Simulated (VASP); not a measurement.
# BeS in VASP 6.6.1, single-point calculation

INCAR

```
IBRION = -1
NBANDS = 11
LCHARG = .FALSE.
LWAVE = .FALSE.
EDIFF = 1E-5
NELM = 120
NSW = 0
SIGMA = 0.1
GGA = PE
ENCUT = 520
PREC = Accurate
LREAL = .FALSE.
ISMEAR = 0
LASPH = .TRUE.
ISIF = 2
```

KPOINTS

```
KPOINTS created by Atomic Simulation Environment
0
Gamma
8 8 8
0 0 0
```

POSCAR

```
Be S
 1.0000000000000000
     0.0824000000000000    2.4256000000000002    2.3858000000000001
     2.5497000000000001    0.0215000000000000    2.4466999999999999
     2.5251000000000001    2.4619000000000000    0.0460000000000000
 Be  S
   1   1
Cartesian
  4.9317596100000003  2.4974359699999997  2.5254662600000000
  1.2409270500000000  1.3596297700000000  1.1834631400000000
```

The recommended PBE PAW datasets give the neutral cell 8 valence electrons.

Command

```
mpirun -np 1 vasp_std
```

Task: Predict the outcome of this run.

Result: It converged. Results: gap between bands v and c on the k mesh 2.56 eV; least direct gap on the k mesh 4.73 eV; pressure 2.1 GPa; largest force 1.82 eV/Å. Band v is the last that the valence electrons fill when counted band by band, and c is the next.

OSZICAR

```
N       E                     dE             d eps       ncg     rms          rms(c)
DAV:   1     0.204465055458E+02    0.20447E+02   -0.37165E+03  5720   0.620E+02
DAV:   2    -0.878567947292E+01   -0.29232E+02   -0.27944E+02  7403   0.114E+02
DAV:   3    -0.100298738584E+02   -0.12442E+01   -0.12418E+01  7434   0.239E+01
DAV:   4    -0.100374874205E+02   -0.76136E-02   -0.76120E-02  6986   0.215E+00
DAV:   5    -0.100375534073E+02   -0.65987E-04   -0.65986E-04  7520   0.199E-01    0.569E+00
DAV:   6    -0.988363086834E+01    0.15392E+00   -0.15719E-01  6621   0.191E+00    0.384E+00
DAV:   7    -0.984165786401E+01    0.41973E-01   -0.13617E-01  7130   0.197E+00    0.120E+00
DAV:   8    -0.984297676735E+01   -0.13189E-02   -0.93690E-03  7178   0.542E-01    0.208E-01
DAV:   9    -0.984301669830E+01   -0.39931E-04   -0.64657E-04  7070   0.168E-01    0.529E-02
DAV:  10    -0.984307842518E+01   -0.61727E-04   -0.74690E-05  6947   0.564E-02    0.176E-02
DAV:  11    -0.984308845386E+01   -0.10029E-04   -0.13964E-05  7090   0.217E-02    0.129E-02
DAV:  12    -0.984308914712E+01   -0.69325E-06   -0.10294E-06  3288   0.629E-03
   1 F= -.98430891E+01 E0= -.98430891E+01  d E =-.458543E-14
```

Standard output (part)

```
POSCAR found type information on POSCAR BeS
 POSCAR found :  2 types and       2 ions
 LDA part: xc-table for (Slater+PW92), standard interpolation
 POSCAR, INCAR and KPOINTS ok, starting setup
 WAVECAR not read
 entering main loop
```

On sound settings PBE gives a gap of 2.56 eV on its mesh and a pressure of 2.1 GPa for the intended cell.

Time and hardware: the VASP run behind this (2 atoms in its input) needed 29 s of wall time on one MPI rank of Intel Xeon 6975P-C. The host was shared with other jobs.
